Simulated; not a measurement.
**What a trial cell of TeBr6 relaxes into**

The calculation used an electronic-structure code, DFT PBE, scalar-relativistic, plane waves, PAW. Cutoff 420 eV, Γ-centred k mesh, Gaussian smearing, no spin polarisation in the final step.

TeBr6 was placed on the sites of a reported CaB6 cell (Pm-3m, No. 221), with Te in place of Ca, Br in place of B, at a guessed volume.

```yaml
crystal:
  lattice:
    - [6.77169, 0.00000, 0.00000]
    - [0.00000, 6.77169, 0.00000]
    - [0.00000, 0.00000, 6.77169]
  atoms:
    - { symbol: Te, position: [0.00000, 0.00000, 0.00000] }
    - { symbol: Br, position: [0.50000, 0.50000, 0.20000] }
    - { symbol: Br, position: [0.50000, 0.50000, 0.80000] }
    - { symbol: Br, position: [0.20000, 0.50000, 0.50000] }
    - { symbol: Br, position: [0.80000, 0.50000, 0.50000] }
    - { symbol: Br, position: [0.50000, 0.20000, 0.50000] }
    - { symbol: Br, position: [0.50000, 0.80000, 0.50000] }
```

Steps on the 4×4×4 mesh (7 atoms). 8 of 8 steps are shown, and the free energy counts from the last. Trial steps that were taken back and renewals of the plane-wave basis can be among the rows.

```
step  ΔF (meV/atom) V (Å³/atom) P (GPa) largest force component (eV/Å)
   1          398.7        44.36     3.80                           2.777
   2          102.8        47.04     2.25                           0.219
   3           66.6        49.94     1.40                           0.167
   4           26.6        55.86     0.58                           0.120
   5           10.7        61.82     0.47                           0.233
   6            9.6        67.13    -0.38                           0.291
   7            7.1        64.89     0.04                           0.015
   8            0.0        64.89     0.26                           0.015
```

Steps on the 6×6×6 mesh (7 atoms). 6 of 7 steps are shown, and the free energy counts from the last.

```csv
step,ΔF (meV/atom),V (Å³/atom),P (GPa),largest force component (eV/Å)
1,9.4,64.89,0.27,0.026
2,7.9,65.93,0.21,0.002
3,2.3,73.04,0.07,0.008
4,1.0,77.72,0.06,0.043
5,0.8,81.04,0.01,0.013
7,0.0,81.37,0.01,0.003
```

A final relaxation ran on a 6×6×6 mesh. The relaxed crystal, Pm-3m (No. 221):

```cif
data_structure
_symmetry_space_group_name_H-M 'Pm-3m'
_symmetry_Int_Tables_number 221
_cell_length_a 8.2893
_cell_length_b 8.2893
_cell_length_c 8.2893
_cell_angle_alpha 90.000
_cell_angle_beta 90.000
_cell_angle_gamma 90.000
_cell_volume 569.58
loop_
_atom_site_label
_atom_site_type_symbol
_atom_site_symmetry_multiplicity
_atom_site_Wyckoff_symbol
_atom_site_fract_x
_atom_site_fract_y
_atom_site_fract_z
_atom_site_occupancy
Te1 Te 1 a 0.00000 0.00000 0.00000 1
Br1 Br 6 f 0.50000 0.50000 0.13913 1
```

| Quantity | Value |
| --- | --- |
| Volume per atom | 81.4 Å³ |
| Density | 1.8 g/cm³ |
| Energy over the elements | 0.55 eV/atom |
| Gap on the 6×6×6 mesh | 0 eV (a metal) |

The zero of energy is the elements' standard structures at the same level; no fitted shifts are applied.

The final run used a 6×6×6 mesh on its 7-atom cell and 0.10 eV smearing. The k mesh leaves about 4 meV/atom of noise in metals. No dispersion correction is applied, so the spacing between layers, chains or molecules is poorly fixed, and with it the volume and density. Spin–orbit coupling is left out.

Symmetry constrained the relaxation, so the result can be a saddle point.

Cost: 4 runs of about 5.1 core-minutes in all, on Arm Neoverse V2 (shared hosts).